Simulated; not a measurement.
Theory: DFT PBE, scalar-relativistic, plane waves, PAW. All cells share a 420 eV cutoff and Γ-centred k meshes spaced at most about 0.3 Å⁻¹ (about 0.25 or finer for metals, 2π included). No spin polarisation.

Temperature and zero-point effects are left out.

Two relaxed structures of Tl3ReTe4:

A.

```
CELL_PARAMETERS angstrom
7.09836 0.00000 0.00000
0.00000 7.09836 0.00000
0.00000 0.00000 7.09836
ATOMIC_POSITIONS crystal
Tl 0.00000 0.50000 0.50000
Tl 0.50000 0.00000 0.50000
Tl 0.50000 0.50000 0.00000
Re 0.00000 0.00000 0.00000
Te 0.79332 0.79332 0.79332
Te 0.20668 0.20668 0.79332
Te 0.20668 0.79332 0.20668
Te 0.79332 0.20668 0.20668
```

B.

```
CELL_PARAMETERS angstrom
3.38049 0.00000 0.00000
0.00000 9.00367 0.00000
0.00000 0.00000 8.61976
ATOMIC_POSITIONS crystal
Tl 0.00000 0.00000 0.26094
Tl 0.00000 0.50000 0.70860
Tl 0.50000 0.50000 0.31492
Re 0.50000 0.00000 0.78674
Te 0.00000 0.18936 0.92718
Te 0.50000 0.19948 0.53722
Te 0.00000 0.81064 0.92718
Te 0.50000 0.80052 0.53722
```

Question: Which form is favoured at zero pressure, and by what margin per atom?

Answer: B is lower, by 56 meV/atom. A has space group P-43m (No. 215), 44.7 Å³/atom and no gap on its mesh; B has space group Pmm2 (No. 25), 32.8 Å³/atom and no gap. Counting Te atoms around Re and Tl (those within 1.25 times the shortest such distance or 1.15 times the sum of covalent radii; the shortest distance is added where it is long for a bond; a slash parts the counts of unlike sites), A has Tl 4, Re 4 and B has Tl 2/6 from 3.3 Å/6 from 3.4 Å, Re 6. The denser one is the lower, and pressure would at first widen the difference. Even the lower one lies +0.03 eV/atom against the reference forms of the elements (uncorrected), so neither is stable at this level. Both come from invented guesses. The lowest form computed isn't among them: it has space group I-43m (No. 217), 36.1 Å³/atom and lies 41 meV/atom below the best shown.

Spin–orbit coupling, which can matter for Re, Te and Tl, is left out. Cells relaxed within their symmetry can be saddle points. Some candidate types were left out of the draw beforehand, so a known form may be missing.
